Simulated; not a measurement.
A relaxed cell of Mg5NiS6 is given with its symmetry left out. The cell was found from a structure generator's guess, not taken from experiment.

Level of theory: DFT PBE, scalar-relativistic, plane waves, PAW. Cutoff 420 eV, Γ-centred mesh, Gaussian smearing, collinear spin.

```xyz
12
Lattice="3.6633 0.0000 0.0000 -1.8317 3.1725 0.0000 0.0000 0.0000 17.7951" Properties=species:S:1:pos:R:3 pbc="T T T"
Mg    0.0000    2.1150   14.9636
Mg    1.8317    1.0575   11.9318
Mg    0.0000    0.0000    8.8976
Mg    0.0000    2.1150    5.8633
Mg    1.8317    1.0575    2.8315
Ni    0.0000    0.0000    0.0000
S     1.8317    1.0575   16.5036
S     0.0000    2.1150    1.2915
S     0.0000    0.0000   13.4478
S     0.0000    2.1150   10.4143
S     1.8317    1.0575    7.3808
S     0.0000    0.0000    4.3473
```

Formation energies are uncorrected and refer to the elements' standard structures at the same level.

Question: Find its symmetry and describe it.

Answer: P-3m1 (No. 164), with Mg and Ni ordered on rock salt sites. Conventional cell: a = 3.663 Å, c = 17.795 Å. Around Mg on a site of symmetry 3m lie 6 S at 2.60–2.62 Å; around Mg on a second site of symmetry 3m lie 6 S at 2.60 Å; Ni has 6 S at 2.48 Å; around S on its first site lie 3 Ni at 2.48 Å and 3 Mg at 2.62 Å; 3 more sites not described.

Question: What is its formation energy per atom?

Answer: −1.193 eV/atom. Whether it is stable depends on the other phases of the system, which aren't compared here.

Question: Is it a metal?

Answer: No, the gap on the 12×12×2 mesh is 0.32 eV.

Question: Which magnetic moments does it keep?

Answer: 0.17 μB per atom net, the space between the atoms included; by site: Ni 1.3; S 0.2 (×2) μB.

The last run used collinear spin, a 12×12×2 mesh (in the run's order of axes) for its 12-atom cell and Gaussian smearing of 0.02 eV. Kohn–Sham gaps at this level usually fall short of measured ones. No Hubbard U is applied to the 3d shell of Ni. The reference form of S is held partly by dispersion forces, which this level lacks. The magnetic state reached may not be the lowest. Small gaps are read on the mesh alone, and bands can cross between its points. A later test with randomly moved atoms came back to the same energy, though modes that don't fit the test's cell weren't probed.

Wall-clock times with 12 atoms in the input, where recorded: PBE single point, 9.6 s; PBE cell relaxation (2 runs), 45 to 86 s each. They ran on 4 threads of Intel Xeon at 2.5 GHz (Skylake/Cascade Lake). Launch command: `dft run input.yaml --threads 4 --pin off --max-ram 8192MiB --backend cpu --events-out ev --progress --plain --runs-dir out`. This isn't a like-for-like benchmark. The hosts were shared with other jobs. The program was a development build.
